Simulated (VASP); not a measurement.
# Ti2C (P4/mmm) in VASP: further runs

One crystal, Ti2C, is run at these levels: PBE; tasks: single point, relaxation of cell and atoms.

Everything below comes from runs of VASP 6.6.1. Logs are shortened: lines on timing, memory, paths and dates and some standing lists are left out, and cuts for length are marked.

## 1. Starting point

Symmetry: P4/mmm, No. 123, tetragonal system. The conventional cell has a = 3.057 Å, b = 3.057 Å, c = 4.199 Å, α = 90.00°, β = 90.00°, γ = 90.00°. Around Ti (site symmetry 4/mmm) lie 2 C at 2.10 Å. Around Ti (site symmetry 4/mmm) lie 4 C at 2.16 Å. C (site symmetry 4/mmm) has 6 Ti at 2.10 to 2.16 Å as nearest neighbours.

The cell was built by a generator and needn't be a form met in nature.

## 2. Single point, PBE (ordered vacancies on the anion sites of rock salt (P4/mmm, No. 123))

INCAR reads:

```
PREC = Accurate ; ENCUT = 520
EDIFF = 1E-7 ; ISMEAR = 0
SIGMA = 0.1 ; LREAL = False
LASPH = True ; NELM = 100
ALGO = Fast ; ISIF = 2
LWAVE = False ; LCHARG = False
GGA = PE ; NBANDS = 21
```

KPOINTS reads:

```
regular mesh
0
Gamma
  16 16 12
```

POSCAR reads:

```
Ti2C
1.0
    3.0571867507      0.0000000000      0.0000000000
    0.0000000000      3.0571867507      0.0000000000
    0.0000000000      0.0000000000      4.1985178686
Ti C
2 1
Direct
    0.0000000000      0.0000000000      0.0000000000
    0.5000000000      0.5000000000      0.5000000000
    0.0000000000      0.0000000000      0.5000000000
```

Potentials or basis: VASP PAW PBE potentials, release 64 (Ti_sv, C).

Launch:

```console
$ cat potpaw_PBE.64/Ti_sv/POTCAR potpaw_PBE.64/C/POTCAR > POTCAR
$ mpirun -np 1 vasp_std > vasp.out
```

OUTCAR:

```text
PREC = Accurate
   ENCUT = 520
   EDIFF = 1E-7
   ISMEAR = 0
   LREAL = False
   LASPH = True
   NELM = 100
   ISIF = 2
   GGA = PE

 ion  position               nearest neighbor table
   1  0.000  0.000  0.000-   3 2.10   3 2.10
   2  0.500  0.500  0.500-   3 2.16   3 2.16   3 2.16   3 2.16
   3  0.000  0.000  0.500-   1 2.10   1 2.10   2 2.16   2 2.16   2 2.16   2 2.16

  LATTYP: Found a simple tetragonal cell.
 ALAT       =     3.0571867507
 C/A-ratio  =     1.3733272485

  Lattice vectors:

 A1 = (   3.0571867507,   0.0000000000,   0.0000000000)
 A2 = (   0.0000000000,   3.0571867507,   0.0000000000)
 A3 = (   0.0000000000,   0.0000000000,   4.1985178686)

Analysis of symmetry for initial positions (statically):
=====================================================================
 Subroutine PRICEL returns:
 Original cell was already a primitive cell.

 Routine SETGRP: Setting up the symmetry group for a
 simple tetragonal supercell.

 Subroutine GETGRP returns: Found 16 space group operations
 (whereof 16 operations were pure point group operations)
 out of a pool of 16 trial point group operations.

The static configuration has the point symmetry D_4h.

Analysis of symmetry for dynamics (positions and initial velocities):
=====================================================================
 Subroutine PRICEL returns:
 Original cell was already a primitive cell.

 Routine SETGRP: Setting up the symmetry group for a
 simple tetragonal supercell.

 Subroutine GETGRP returns: Found 16 space group operations
 (whereof 16 operations were pure point group operations)
 out of a pool of 16 trial point group operations.

The dynamic configuration has the point symmetry D_4h.

 Subroutine INISYM returns: Found 16 space group operations
 (whereof 16 operations are pure point group operations),
 and found     1 'primitive' translations

----------------------------------------------------------------------------------------

                                     Primitive cell

  volume of cell :      39.2410

  direct lattice vectors                    reciprocal lattice vectors
     3.057186751  0.000000000  0.000000000     0.327098107  0.000000000  0.000000000
     0.000000000  3.057186751  0.000000000     0.000000000  0.327098107  0.000000000
     0.000000000  0.000000000  4.198517869     0.000000000  0.000000000  0.238179289

  length of vectors
     3.057186751  3.057186751  4.198517869     0.327098107  0.327098107  0.238179289

  position of ions in fractional coordinates (direct lattice)
     0.000000000  0.000000000  0.000000000
     0.500000000  0.500000000  0.500000000
     0.000000000  0.000000000  0.500000000

  ion indices of the primitive-cell ions
   primitive index   ion index
                 1           1
                 2           2
                 3           3

----------------------------------------------------------------------------------------

 KPOINTS: regular mesh

Automatic generation of k-mesh.
 Grid dimensions read from file:
 generate k-points for:   16   16   12

 Generating k-lattice:

  Cartesian coordinates                     Fractional coordinates (reciprocal lattice)
     0.020443632  0.000000000  0.000000000     0.062500000  0.000000000  0.000000000
     0.000000000  0.020443632  0.000000000     0.000000000  0.062500000  0.000000000
     0.000000000  0.000000000  0.019848274     0.000000000  0.000000000  0.083333333

  Length of vectors
     0.020443632  0.020443632  0.019848274

  Shift w.r.t. Gamma in fractional coordinates (k-lattice)
     0.000000000  0.000000000  0.000000000

 Subroutine IBZKPT returns following result:
 ===========================================

 Found    315 irreducible k-points:

 Following reciprocal coordinates:
            Coordinates               Weight
  0.000000  0.000000  0.000000      1.000000
  0.062500  0.000000  0.000000      4.000000
  0.125000  0.000000  0.000000      4.000000
  0.187500  0.000000  0.000000      4.000000
  0.250000  0.000000  0.000000      4.000000
[... 52 lines left out ...]
      4     -24.5656      2.00000
      5     -24.4240      2.00000
      6     -24.4225      2.00000
[... 13 lines left out ...]
     20      11.5288      0.00000
     21      12.0611      0.00000

 k-point     6 :       0.3125    0.0000    0.0000
  band No.  band energies     occupation
      1     -48.2444      2.00000
      2     -48.1645      2.00000
      3     -24.6031      2.00000
      4     -24.6019      2.00000
      5     -24.4801      2.00000
      6     -24.4043      2.00000
[... 13 lines left out ...]
     20      11.5746      0.00000
     21      12.1487      0.00000

 k-point     7 :       0.3750    0.0000    0.0000
  band No.  band energies     occupation
      1     -48.2335      2.00000
      2     -48.1678      2.00000
      3     -24.6314      2.00000
      4     -24.5625      2.00000
      5     -24.5297      2.00000
      6     -24.3834      2.00000
[... 13 lines left out ...]
     20      11.8016      0.00000
     21      12.2323      0.00000
[... 291 lines left out ...]
      1     -48.2499      2.00000
      2     -48.1611      2.00000
      3     -24.6254      2.00000
      4     -24.5682      2.00000
      5     -24.4540      2.00000
      6     -24.4278      2.00000
[... 13 lines left out ...]
     20      11.5291      0.00000
     21      12.0311      0.00000

 k-point    21 :       0.3125    0.1250    0.0000
  band No.  band energies     occupation
      1     -48.2391      2.00000
      2     -48.1630      2.00000
      3     -24.6046      2.00000
      4     -24.5904      2.00000
      5     -24.4981      2.00000
      6     -24.4205      2.00000
[... 13 lines left out ...]
     20      11.5962      0.00000
     21      12.1249      0.00000

 k-point    22 :       0.3750    0.1250    0.0000
  band No.  band energies     occupation
      1     -48.2289      2.00000
      2     -48.1656      2.00000
      3     -24.6347      2.00000
      4     -24.5529      2.00000
      5     -24.5447      2.00000
      6     -24.4017      2.00000
[... 13 lines left out ...]
     20      11.8122      0.00000
     21      12.2157      0.00000

 k-point    23 :       0.4375    0.1250    0.0000
  band No.  band energies     occupation
      1     -48.2213      2.00000
      2     -48.1681      2.00000
      3     -24.6539      2.00000
      4     -24.5770      2.00000
      5     -24.5180      2.00000
      6     -24.3993      2.00000
[... 13 lines left out ...]
     20      11.9458      0.00000
     21      12.2804      0.00000

 k-point    24 :       0.5000    0.1250    0.0000
  band No.  band energies     occupation
      1     -48.2183      2.00000
      2     -48.1693      2.00000
      3     -24.6605      2.00000
      4     -24.5886      2.00000
      5     -24.5002      2.00000
      6     -24.4154      2.00000
[... 13 lines left out ...]
     20      12.0119      0.00000
     21      12.3038      0.00000

 [... further k-points ...]

------------------------ aborting loop because EDIFF is reached ----------------------------------------

  FORCE on cell =-STRESS in cart. coord.  units (eV):
  Direction    XX          YY          ZZ          XY          YZ          ZX
  --------------------------------------------------------------------------------------
  -------------------------------------------------------------------------------------
  Total        0.0119458      0.0119458      0.0308552      0.0000000      0.0000000      0.0000000
  in kB        0.4877374      0.4877374      1.2597932      0.0000000      0.0000000      0.0000000
  external PRESSURE =       0.7450893 kB  Pullay stress =       0.0000000 kB

 VOLUME and BASIS-vectors are now :
 -----------------------------------------------------------------------------
  energy-cutoff  :      520.00
  volume of cell :       39.24
      direct lattice vectors                 reciprocal lattice vectors
     3.057186751  0.000000000  0.000000000     0.327098107  0.000000000  0.000000000
     0.000000000  3.057186751  0.000000000     0.000000000  0.327098107  0.000000000
     0.000000000  0.000000000  4.198517869     0.000000000  0.000000000  0.238179289

 POSITION                                       TOTAL-FORCE (eV/Angst)
 -----------------------------------------------------------------------------------
      0.00000      0.00000      0.00000         0.000000      0.000000      0.000000
      1.52859      1.52859      2.09926         0.000000      0.000000      0.000000
      0.00000      0.00000      2.09926         0.000000      0.000000      0.000000
 -----------------------------------------------------------------------------------
    total drift:                                0.000000      0.000000     -0.000000

  FREE ENERGIE OF THE ION-ELECTRON SYSTEM (eV)
  ---------------------------------------------------
  free  energy   TOTEN  =       -26.4250693791 eV

  energy  without entropy=      -26.4122083311  energy(sigma->0) =      -26.41863886
```

Wall time 7.6 min (1 thread of Intel Xeon Platinum 8488C (Sapphire Rapids), shared host); peak memory 0.33 GiB.

Results:

- Free energy: -26.4251 eV
- Pressure: 0.1 GPa
- Band gap on the k mesh: none (metal or under the smearing width)

Stress tensor (GPa, compression positive):
```
0.05 0.00 0.00
0.00 0.05 0.00
0.00 0.00 0.13
```

## 3. Single point, PBE

INCAR reads:

```
SYSTEM = Ti2C
PREC = Accurate ; ENCUT = 520
EDIFF = 1E-6 ; ISMEAR = 0
SIGMA = 0.1 ; LREAL = .FALSE.
LASPH = .TRUE. ; NELM = 100
ALGO = Fast ; ISIF = 2
LWAVE = .FALSE. ; LCHARG = .TRUE.
GGA = PE ; LELF = .TRUE.
LVHAR = .TRUE. ; NBANDS = 21
```

KPOINTS reads:

```
regular mesh
0
G
  16 16 12
  0 0 0
```

POSCAR is that of step 2.

Potentials or basis: VASP PAW PBE potentials, release 64 (Ti_sv, C).

Launch:

```console
$ cat potpaw_PBE.64/Ti_sv/POTCAR potpaw_PBE.64/C/POTCAR > POTCAR
$ mpirun -np 1 vasp_std > vasp.out
```

It took 5 min on 1 thread of Intel Xeon Platinum 8488C (Sapphire Rapids), shared host; peak memory 0.33 GiB.

The run converged. Its results:

* Free energy: -26.4251 eV
* Pressure: 0.0 GPa
* Band gap on the k mesh: none (metal or under the smearing width)

Levels at points of the mesh, in eV from the Fermi level:
```tsv
k point	band 10	band 11	band 12	band 13	band 14	band 15	band 16	band 17	band 18	band 19
(0.00, 0.00, 0.00)	-3.54	-1.90	-1.57	0.55	0.55	0.74	0.74	0.97	1.84	2.11
(0.50, 0.00, 0.00)	-5.10	-2.70	-2.55	-0.67	-0.50	-0.22	1.66	2.13	2.19	3.27
(0.50, 0.50, 0.00)	-2.48	-2.48	-2.03	-1.49	-1.49	0.02	2.86	3.09	3.43	3.48
(0.00, 0.00, 0.50)	-4.98	-1.90	-0.68	-0.63	-0.63	-0.21	1.23	1.78	1.78	2.13
(0.50, 0.00, 0.50)	-5.46	-4.66	-3.11	-0.66	0.39	0.43	0.76	2.97	3.00	3.05
(0.50, 0.50, 0.50)	-3.28	-3.28	-3.00	-1.05	-0.45	-0.45	2.05	3.17	3.17	3.43
```

## 4. Single point, PBE (ordered vacancies on the anion sites of rock salt (P4/mmm, No. 123))

INCAR reads:

```
SYSTEM = Ti2C
PREC = Accurate
ENCUT = 520
EDIFF = 1E-6
ISMEAR = 0
SIGMA = 0.1
LREAL = .False.
LASPH = .True.
NELM = 100
ALGO = Normal
ISIF = 2
LWAVE = .False.
LCHARG = .False.
GGA = PE
NBANDS = 21
```

KPOINTS reads:

```
regular mesh
0
Gamma
  6 6 4
  0 0 0
```

POSCAR reads:

```
Ti2C
1.0
    3.1013703400      0.0000000000      0.0000000000
    0.0000000000      3.1013703400      0.0000000000
    0.0000000000      0.0000000000      4.3860000000
Ti C
2 1
Direct
    0.0000000000      0.0000000000      0.0000000000
    0.5000000000      0.5000000000      0.5000000000
    0.0000000000      0.0000000000      0.5000000000
```

Launch:

```console
$ cat potpaw_PBE.64/Ti_sv/POTCAR potpaw_PBE.64/C/POTCAR > POTCAR
$ mpirun -np 1 vasp_std > vasp.out
```

Wall time 15 s (1 thread of Intel Xeon Platinum 8488C (Sapphire Rapids), shared host); peak memory 0.16 GiB.

It converged, with:

- Free energy: -26.2915 eV
- Pressure: -11.4 GPa
- Band gap on the k mesh: none (metal or under the smearing width)

Stress tensor (GPa, compression positive):
```
 -8.65   0.00   0.00
  0.00  -8.65   0.00
  0.00   0.00 -17.04
```

Levels at points of the mesh, in eV from the Fermi level:
```csv
k point,band 10,band 11,band 12,band 13,band 14,band 15,band 16,band 17,band 18,band 19
"(0.00, 0.00, 0.00)",-3.39,-2.11,-1.35,0.59,0.59,0.76,0.76,0.77,1.80,1.84
"(0.50, 0.00, 0.00)",-4.87,-2.58,-2.51,-0.62,-0.49,-0.27,1.53,1.99,2.08,3.10
"(0.50, 0.50, 0.00)",-2.38,-2.38,-1.85,-1.34,-1.34,-0.13,2.61,2.83,3.14,3.22
"(0.00, 0.00, 0.50)",-4.87,-1.72,-0.57,-0.42,-0.42,-0.23,0.97,1.71,1.71,2.04
"(0.50, 0.00, 0.50)",-5.14,-4.39,-2.83,-0.54,0.23,0.28,0.81,2.69,2.70,2.83
"(0.50, 0.50, 0.50)",-3.04,-3.04,-2.70,-1.00,-0.37,-0.37,1.85,2.67,2.67,3.14
```

## 5. Single point, PBE (ordered vacancies on the anion sites of rock salt (P4/mmm, No. 123))

INCAR reads:

```
PREC = Accurate ; ENCUT = 520
EDIFF = 1E-6 ; ISMEAR = 0
SIGMA = 0.1 ; LREAL = F
LASPH = T ; NELM = 100
ALGO = Normal ; ISIF = 2
LWAVE = F ; LCHARG = T
GGA = PE ; LELF = T
LVHAR = T ; NBANDS = 21
```

KPOINTS reads:

```
Automatic mesh
0
Gamma
  6 6 4
```

POSCAR reads:

```
Ti2C
1.0
    3.0605341952      0.0000000000      0.0000000000
    0.0000000000      3.0605341952      0.0000000000
    0.0000000000      0.0000000000      4.1896459359
Ti C
2 1
Direct
    0.0000000000      0.0000000000      0.0000000000
    0.5000000000      0.5000000000      0.5000000000
    0.0000000000      0.0000000000      0.5000000000
```

Launch:

```console
$ cat potpaw_PBE.64/Ti_sv/POTCAR potpaw_PBE.64/C/POTCAR > POTCAR
$ mpirun -np 1 vasp_std > vasp.out
```

Wall time 14 s (1 thread of Intel Xeon Platinum 8488C (Sapphire Rapids), shared host); peak memory 0.15 GiB.

It converged, with:

```
Free energy            : -26.4282 eV
Pressure               : 0.1 GPa
Band gap on the k mesh : none (metal or under the smearing width)
```

Levels at points of the mesh, in eV from the Fermi level:
| k point | band 12 | band 13 | band 14 | band 15 | band 16 | band 17 |
| --- | --- | --- | --- | --- | --- | --- |
| (0.00, 0.00, 0.00) | -1.54 | 0.57 | 0.57 | 0.76 | 0.76 | 1.01 |
| (0.50, 0.00, 0.00) | -2.49 | -0.63 | -0.48 | -0.18 | 1.67 | 2.16 |
| (0.50, 0.50, 0.00) | -2.00 | -1.46 | -1.46 | 0.07 | 2.88 | 3.12 |
| (0.00, 0.00, 0.50) | -0.64 | -0.62 | -0.62 | -0.18 | 1.29 | 1.81 |
| (0.50, 0.00, 0.50) | -3.08 | -0.64 | 0.43 | 0.48 | 0.78 | 2.96 |
| (0.50, 0.50, 0.50) | -2.98 | -1.01 | -0.42 | -0.42 | 2.09 | 3.22 |

Caveat: the k mesh is coarse (spacing up to 0.37 Å⁻¹), so the values aren't converged.

## 6. Relaxation of cell and atoms, PBE (ordered vacancies on the anion sites of rock salt (P4/mmm, No. 123))

INCAR reads:

```
SYSTEM = Ti2C
PREC = Accurate ; ENCUT = 600
EDIFF = 1E-6 ; ISMEAR = 0
SIGMA = 0.1 ; LREAL = .False.
LASPH = .True. ; NELM = 100
ALGO = Fast ; ISIF = 3
LWAVE = .False. ; LCHARG = .False.
GGA = PE ; IBRION = 2
NSW = 90 ; EDIFFG = -0.04
```

KPOINTS reads:

```
Automatic mesh
0
Gamma
  6 6 4
  0 0 0
```

POSCAR reads:

```
Ti2C
1.0
    3.1013703400      0.0000000000      0.0000000000
    0.0000000000      3.1013703400      0.0000000000
    0.0000000000      0.0000000000      4.3860000000
Ti C
2 1
Direct
    0.0000000000      0.0000000000      0.0000000000
    0.5000000000      0.5000000000      0.5000000000
    0.0000000000      0.0000000000      0.5000000000
```

Potentials or basis: VASP PAW PBE potentials, release 64 (Ti_sv, C).

Launch:

```console
$ cat potpaw_PBE.64/Ti_sv/POTCAR potpaw_PBE.64/C/POTCAR > POTCAR
$ mpirun -np 1 vasp_std > vasp.out
```

It took 3.1 min on 1 thread of Intel Xeon Platinum 8488C (Sapphire Rapids), shared host; peak memory 0.19 GiB.

Results (log left out):

```yaml
Free_energy: -26.4312 eV
Relaxed_volume: 13.06 Å³/atom
Relaxed_cell: a = 3.059 Å, b = 3.059 Å, c = 4.187 Å, α = 90.00°, β = 90.00°, γ = 90.00°
Space_group_after_relaxing_to_0.05_Å: P4/mmm (No. 123)
Energy_gained_by_relaxing: 46.4 meV/atom
Ionic_steps: 6
Pressure_after_relaxing: 0.2 GPa
Band_gap_on_the_k_mesh: none (metal or under the smearing width)
```

Stress tensor (GPa, compression positive):
```
0.20 0.00 0.00
0.00 0.20 0.00
0.00 0.00 0.33
```

The path:
```tsv
step	energy change (eV)	largest force (eV/Å)	pressure (GPa)	volume (Å³)
1	0.0000	0.0000	-11.42	42.19
2	0.0009	0.0000	16.20	36.34
3	-0.1342	0.0000	0.51	39.11
4	-0.1342	0.0000	0.74	39.05
5	-0.1391	0.0000	0.22	39.20
6	-0.1392	0.0000	0.24	39.18
```

Final structure:
```xyz
3
Lattice="3.0594 0.0000 0.0000 0.0000 3.0594 0.0000 0.0000 0.0000 4.1865" Properties=species:S:1:pos:R:3 pbc="T T T"
Ti    0.0000    0.0000    0.0000
Ti    1.5297    1.5297    2.0933
C     0.0000    0.0000    2.0933
```

Levels at points of the mesh, in eV from the Fermi level:
| k point | band 10 | band 11 | band 12 | band 13 | band 14 | band 15 | band 16 | band 17 | band 18 |
| --- | --- | --- | --- | --- | --- | --- | --- | --- | --- |
| (0.00, 0.00, 0.00) | -3.50 | -1.84 | -1.55 | 0.57 | 0.57 | 0.76 | 0.76 | 1.02 | 1.86 |
| (0.50, 0.00, 0.00) | -5.06 | -2.66 | -2.49 | -0.63 | -0.48 | -0.18 | 1.68 | 2.16 | 2.23 |
| (0.50, 0.50, 0.00) | -2.45 | -2.45 | -2.00 | -1.46 | -1.46 | 0.07 | 2.89 | 3.13 | 3.51 |
| (0.00, 0.00, 0.50) | -4.94 | -1.88 | -0.65 | -0.62 | -0.62 | -0.18 | 1.29 | 1.81 | 1.81 |
| (0.50, 0.00, 0.50) | -5.43 | -4.63 | -3.08 | -0.64 | 0.43 | 0.49 | 0.78 | 2.97 | 3.04 |
| (0.50, 0.50, 0.50) | -3.26 | -3.26 | -2.98 | -1.02 | -0.42 | -0.42 | 2.09 | 3.23 | 3.23 |

## 7. Summary

```csv
task,cell,k mesh,cutoff (eV),mesh quality,gap on the mesh (eV),pressure (GPa)
single point,"ordered vacancies on the anion sites of rock salt (P4/mmm, No. 123)",16 × 16 × 12,520,not flagged,none,0.1
single point,as given,16 × 16 × 12,520,not flagged,none,0.0
single point,"ordered vacancies on the anion sites of rock salt (P4/mmm, No. 123)",6 × 6 × 4,520,not flagged,none,-11.4
single point,"ordered vacancies on the anion sites of rock salt (P4/mmm, No. 123)",6 × 6 × 4,520,coarse,none,0.1
relaxation of cell and atoms,"relaxed from: ordered vacancies on the anion sites of rock salt (P4/mmm, No. 123)",6 × 6 × 4,600,not flagged,none,0.2
```

Alike in all rows: level PBE; potentials or basis VASP PAW PBE potentials, release 64 (Ti_sv, C); no spin polarisation; smearing gaussian 0.1 eV.

Caveats: some runs use coarse meshes.

Total energies depend on the potentials used, so only differences within one code and one set of settings carry meaning.
